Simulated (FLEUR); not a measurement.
# FeO (Pm-3m) in FLEUR: single point with LDA+U

Aim: the single point of FeO with LDA+U.

All numbers are computed with FLEUR MaX-R8.1 (later development tree); they aren't measurements. Logs are shortened: lines on timing, memory, paths and dates and some standing lists are left out, and cuts for length are marked.

### Step 1. The crystal as given

The structure is cubic, space group Pm-3m (No. 221). Conventional cell: a = 2.612 Å, b = 2.612 Å, c = 2.612 Å, α = 90.00°, β = 90.00°, γ = 90.00°. Fe (site symmetry m-3m) has 8 O at 2.26 Å as nearest neighbours. O (site symmetry m-3m) is surrounded by 8 Fe at 2.26 Å.

The cell comes from a database or a generator and needn't be the stable form of this composition.

### Step 2. Single point, LDA+U

Contents of inp.xml:

```xml
<?xml version="1.0" encoding="UTF-8" standalone="no"?>
<fleurInput fleurInputVersion="0.39">
   <comment>
      FeO                                                                                                 
   </comment>
   <calculationSetup>
      <cutoffs Kmax="4.38" Gmax="13.6" GmaxXC="13.6" numbands="0"/>
      <scfLoop itmax="100" minDistance="0.0002" maxIterBroyd="50" imix="Anderson" alpha="0.05" precondParam="0.0" spinf="2.0" sdNocoIR="T"/>
      <coreElectrons ctail="T" frcor="F" kcrel="0" coretail_lmax="0"/>
      <xcFunctional name="vwn" relativisticCorrections="F"/>
      <magnetism jspins="1"/>
      <soc l_soc="F" theta="0.0" phi="0.0" spav="F"/>
      <expertModes spex="0" secvar="F"/>
      <geometryOptimization l_f="F" forcealpha="1.0" forcemix="BFGS" epsdisp="0.00001" epsforce="0.00001"/>
      <ldaU l_linMix="F" mixParam="0.05" spinf="1.0"/>
   </calculationSetup>
   <cell>
      <bzIntegration valenceElectrons="22.0" mode="gauss" fermiSmearingEnergy="0.00183747">
         <kPointListSelection listName="default-1"/>
         <!-- k-points included here -->
         <xi:include xmlns:xi="http://www.w3.org/2001/XInclude" href="kpts.xml"> </xi:include>
      </bzIntegration>
      <!-- symmetry operations included here -->
      <xi:include xmlns:xi="http://www.w3.org/2001/XInclude" href="sym.xml"> </xi:include>
      <bulkLattice scale="1.0">
         <bravaisMatrix>
            <row-1>    4.9368521095350957     0.0000000000000000     0.0000000000000000</row-1>
            <row-2>    0.0000000000000000     4.9368521095350957     0.0000000000000000</row-2>
            <row-3>    0.0000000000000000     0.0000000000000000     4.9368521095350957</row-3>
         </bravaisMatrix>
      </bulkLattice>
   </cell>
   <atomSpecies>
      <species name="Iron (Fe)" element="Fe" atomicNumber="26">
         <mtSphere radius="2.24" gridPoints="741" logIncrement="0.016"/>
         <atomicCutoffs lmax="9" lnonsphr="9"/>
         <electronConfig flipSpins="F">
            <coreConfig>(1s1/2) (2s1/2) (2p1/2) (2p3/2)</coreConfig>
            <valenceConfig>(3s1/2) (3p1/2) (3p3/2) (4s1/2) (3d3/2) (3d5/2)</valenceConfig>
            <stateOccupation state="(3d3/2)" spinUp="1.200000" spinDown="1.200000"/>
            <stateOccupation state="(3d5/2)" spinUp="1.800000" spinDown="1.800000"/>
         </electronConfig>
         <energyParameters s="4" p="4" d="3" f="4"/>
         <ldaU l="2" U="4" J="0.0" l_amf="F"/>
         <lo type="SCLO" l="0" n="3" eDeriv="0"/>
         <lo type="SCLO" l="1" n="3" eDeriv="0"/>
         <lo type="SCLO" l="1" n="3" eDeriv="1"/>
         <lo type="SCLO" l="3" n="4" eDeriv="2"/>
      </species>
      <species name="Oxygen (O)" element="O" atomicNumber="8">
         <mtSphere radius="1.72" gridPoints="569" logIncrement="0.019"/>
         <atomicCutoffs lmax="8" lnonsphr="8"/>
         <electronConfig flipSpins="F">
            <coreConfig>(1s1/2)</coreConfig>
            <valenceConfig>(2s1/2) (2p1/2) (2p3/2)</valenceConfig>
            <stateOccupation state="(2p1/2)" spinUp="0.666667" spinDown="0.666667"/>
            <stateOccupation state="(2p3/2)" spinUp="1.333333" spinDown="1.333333"/>
         </electronConfig>
         <energyParameters s="2" p="2" d="3" f="4"/>
         <lo type="SCLO" l="0" n="2" eDeriv="2"/>
         <lo type="SCLO" l="1" n="2" eDeriv="2"/>
         <lo type="SCLO" l="2" n="3" eDeriv="2"/>
      </species>
   </atomSpecies>
   <atomGroups>
      <atomGroup species="Iron (Fe)">
         <relPos label="                   1">.0000000000 .0000000000 .0000000000</relPos>
         <force calculate="T" relaxXYZ="TTT"/>
      </atomGroup>
      <atomGroup species="Oxygen (O)">
         <relPos label="                   2">1.000/2.000 1.000/2.000 1.000/2.000</relPos>
         <force calculate="T" relaxXYZ="TTT"/>
      </atomGroup>
   </atomGroups>
   <output dos="F" band="F" slice="F">
      <checks vchk="F" cdinf="F"/>
      <bandDOS minEnergy="-.5*Htr" maxEnergy="0.5*Htr" sigma="0.015" storeEVData="T"/>
      <vacuumDOS vacdos="F" integ="F" star="F" nstars="0" locx1="0.0" locy1="0.0" locx2="0.0" locy2="0.0" nstm="0" tworkf="0.0"/>
      <unfoldingBand unfoldBand="F" supercellX="1" supercellY="1" supercellZ="1"/>
      <plotting iplot="0" polar="F">
         <plot TwoD="T" vec1="  1.0  0.0  0.0" vec2="  0.0  1.0  0.0" vec3="  0.0  0.0  1.0" zero="  0.0  0.0  0.0" file="plot"/>
      </plotting>
      <chargeDensitySlicing numkpt="0" minEigenval="0.0" maxEigenval="0.0" nnne="0" pallst="F"/>
      <specialOutput eonly="F"/>
      <moessbauerParams electricFieldGradient="T" isomerShift="T" coreHyperfine="T" valenceHyperfine="T"/>
      <magneticCircularDichroism mcd="F" energyLo="-10.0" energyUp="0.0"/>
   </output>
  <!-- We include the file relax.xml here to enable relaxations (see documentation) -->
  <xi:include xmlns:xi="http://www.w3.org/2001/XInclude" href="relax.xml"> <xi:fallback/> </xi:include>
</fleurInput>
```

Contents of crystal.txt:

```
FeO
&input cartesian=F /
2.6124696300  0.0000000000  0.0000000000
0.0000000000  2.6124696300  0.0000000000
0.0000000000  0.0000000000  2.6124696300
1.8897261246
1.0 1.0 1.0

2
26 0.0000000000  0.0000000000  0.0000000000
8 0.5000000000  0.5000000000  0.5000000000

&kpt div1=7 div2=7 div3=7 gamma=T /
```

Potentials or basis: all-electron, FLAPW.

Run with:

```console
> inpgen -f crystal.txt -profile fastHighL
> # inp.xml edited to the form shown
> fleur_MPI
```

Log:

```text
Welcome to FLEUR        (www.flapw.de)
      MaX-Release 8.1          (www.max-centre.eu)

 ========== k-point set info ==========
 Selected k-point list: default-1
 k-point list type: mesh
 7 x 7 x 7
 Number of k points: 20

 ------------Calculation Setup---------------------------
 Number of MPI-tasks      :            1
 Number of PE/node        :            1
 Number of OMP-threads    :            1
 Most efficient MPI parallelization for:
           1           2           4           5          10          20
 Additional eigenvalue parallelization possible
 Number of basis functions:          231
 Approximate size of matrices (H+S) per k-point:         0.001 GB
 --------------------------------------------------------
 no density matrix found ... skipping LDA+U
 Reset of history
 Iteration:     1   Distance:      11.64142468 me/bohr^3
 Iteration:     2   Distance:      11.94671464 me/bohr^3
 Iteration:     3   Distance:      11.25718125 me/bohr^3
 Iteration:     4   Distance:       9.05568765 me/bohr^3
 Iteration:     5   Distance:       8.41171240 me/bohr^3
 Iteration:     6   Distance:       8.82512523 me/bohr^3
 Iteration:     7   Distance:       8.14033800 me/bohr^3
 Iteration:     8   Distance:      10.00793682 me/bohr^3
 Iteration:     9   Distance:       9.34558877 me/bohr^3
 Iteration:    10   Distance:       9.42209449 me/bohr^3
[... 15 lines left out ...]
 Iteration:    26   Distance:       0.34302074 me/bohr^3
 Iteration:    27   Distance:       0.53916123 me/bohr^3
 Iteration:    28   Distance:       0.08610749 me/bohr^3
 Iteration:    29   Distance:       0.08387683 me/bohr^3
 Iteration:    30   Distance:       0.03353162 me/bohr^3
 Iteration:    31   Distance:       0.02462377 me/bohr^3
 Iteration:    32   Distance:       0.00791960 me/bohr^3
 Iteration:    33   Distance:       0.00203509 me/bohr^3
 Iteration:    34   Distance:       0.00055534 me/bohr^3
 Iteration:    35   Distance:       0.00010674 me/bohr^3

 ********************************************************************
 Run finished successfully
 Stop message:
   all done
 ********************************************************************
```

Wall time 16 s (1 thread of Arm Neoverse V2, shared host); peak memory 0.09 GiB.

Results:

| Item | Value |
| --- | --- |
| Free energy | -36604.0346 eV |
| Valence electrons inside the program's atomic spheres | Fe 14.60; O 5.36 (radii Fe 2.24, O 1.72 bohr) |

Eigenvalues of the final occupation matrices:
```
       site  spin  trace               eigenvalues
atom type 1     1   6.13  0.85 0.85 0.85 1.79 1.79
```

Core levels (eV from the Fermi level):
```csv
atom,levels
1 Fe,"1s1/2 -6974.6, 2s1/2 -810.1, 2p1/2 -698.6, 2p3/2 -686.1"
2 O,1s1/2 -503.7
```

Caveat: with Gaussian smearing the program prints no entropy term, so the energy of a metal isn't a free energy; the run has no spin polarisation.
